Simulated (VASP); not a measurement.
Wanted: the native input for a VASP 6.6.1 run.

```yaml
Task: work function
Functional: PBE
Potentials_or_basis: VASP PAW PBE potentials, release 64 (C, W_sv)
Cutoff: 520 eV
k_mesh: 17 × 17 × 1
Occupations: methfessel-paxton, width 0.1 eV
Spin: no spin polarisation
Further_INCAR_settings: ALGO = Normal; EDIFF = 1e-06
```

The structure of W8C5 lies in POSCAR:

```
W8C5                                    
1.0
    2.9970000000      0.0000000000      0.0000000000
   -1.4985000000      2.5954781351      0.0000000000
    0.0000000000      0.0000000000     32.7200000000
  C               W             
     5     8
Direct
     0.0000000000000000    0.0000000000000000    0.2127185944839261
     0.0000000000000000    0.0000000000000000    0.3538813260009808
     0.0000000000000000    0.0000000000000000    0.5000000000000000
     0.0000000000000000    0.0000000000000000    0.6461186739990192
     0.0000000000000000    0.0000000000000000    0.7872814055160740
     0.3333333332999970    0.6666666667000030    0.2430888381768933
     0.6666666667000030    0.3333333332999970    0.3165500409083906
     0.3333333332999970    0.6666666667000030    0.3917599588821210
     0.6666666667000030    0.3333333332999970    0.4624898804424903
     0.3333333332999970    0.6666666667000030    0.5375101195575095
     0.6666666667000030    0.3333333332999970    0.6082400411178788
     0.3333333332999970    0.6666666667000030    0.6834499590916090
     0.6666666667000030    0.3333333332999970    0.7569111618231067
```

The cell was built by a generator and needn't be a form met in nature.

One way to write it, as run:

INCAR

```
PREC     = Accurate       # precision mode
ENCUT    = 520            # plane-wave cutoff, eV
EDIFF    = 1E-6           # SCF threshold, eV
ISMEAR   = 1              # smearing method
SIGMA    = 0.1            # smearing width, eV
LREAL    = False          # projectors in reciprocal space
LASPH    = True           # aspherical terms in the spheres
NELM     = 80             # most SCF steps
ALGO     = Normal         # electronic algorithm
ISIF     = 2              # what is computed and relaxed
LWAVE    = False          # write WAVECAR
LCHARG   = True           # write CHGCAR
GGA      = PE             # functional
LVHAR    = True         
LVACPOTAV= True         
KPAR     = 4
```

KPOINTS

```
regular mesh
0
Gamma
  17 17 1
```

Potentials or basis: VASP PAW PBE potentials, release 64 (C, W_sv).

The run is started by

```sh
$ cat potpaw_PBE.64/C/POTCAR potpaw_PBE.64/W_sv/POTCAR > POTCAR
$ mpirun -np 4 vasp_std > vasp.out
```

It gave:

```yaml
Largest_force: 0.020 eV/Å
Band_gap_on_the_k_mesh: none (metal or under the smearing width)
```

Run time: 11 min on 4 MPI ranks on Intel(R) Xeon(R) Platinum 8488C (Sapphire Rapids), on a shared host, peak memory 0.68 GiB a rank.
